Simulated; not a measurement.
# Relaxing iridium (dhcp)

These are results of DFT, LDA (PW92), plane waves (420 eV) with PAW, scalar-relativistic, not measurements. (PAW data from PBE, frozen cores regenerated.)

k-point mesh 13×13×4, Fermi-Dirac smearing 0.1 eV, no spin polarisation. Cell and atoms relax.

Starting structure:

```cif
data_structure
_symmetry_space_group_name_H-M 'P 1'
_symmetry_Int_Tables_number 1
_cell_length_a 2.7149
_cell_length_b 2.7149
_cell_length_c 8.8667
_cell_angle_alpha 90.000
_cell_angle_beta 90.000
_cell_angle_gamma 120.000
_cell_volume 56.60
loop_
_atom_site_label
_atom_site_type_symbol
_atom_site_fract_x
_atom_site_fract_y
_atom_site_fract_z
_atom_site_occupancy
Ir1 Ir 0.00000 0.00000 0.00000 1
Ir2 Ir 0.00000 0.00000 0.50000 1
Ir3 Ir 0.33333 0.66667 0.25000 1
Ir4 Ir 0.66667 0.33333 0.75000 1
```

**Question.** What cell does the relaxation end in?

**Answer.** P6_3/mmc with a = 2.697 Å, c = 8.811 Å (c/a = 3.267); 13.88 Å³ per atom against 14.15 at the start (-1.9 %).

**Question.** How much energy does the relaxation gain?

**Answer.** 6.5 meV per atom.

Path of the relaxation (the plane waves are chosen anew near the end, which can shift the energy a little):

```tsv
step	E − E(final) (meV/atom)	V (Å³/atom)	P (GPa)	max force (eV/Å)
0	6.47	14.149	-7.45	0.000
1	-0.03	13.897	-0.61	0.000
2	-0.08	13.876	0.00	0.000
3	0.00	13.876	0.01	0.000
```

The run behind this (4 atoms in its input) took 13 s of wall time on 2 threads (processor not recorded). The program was a development build.
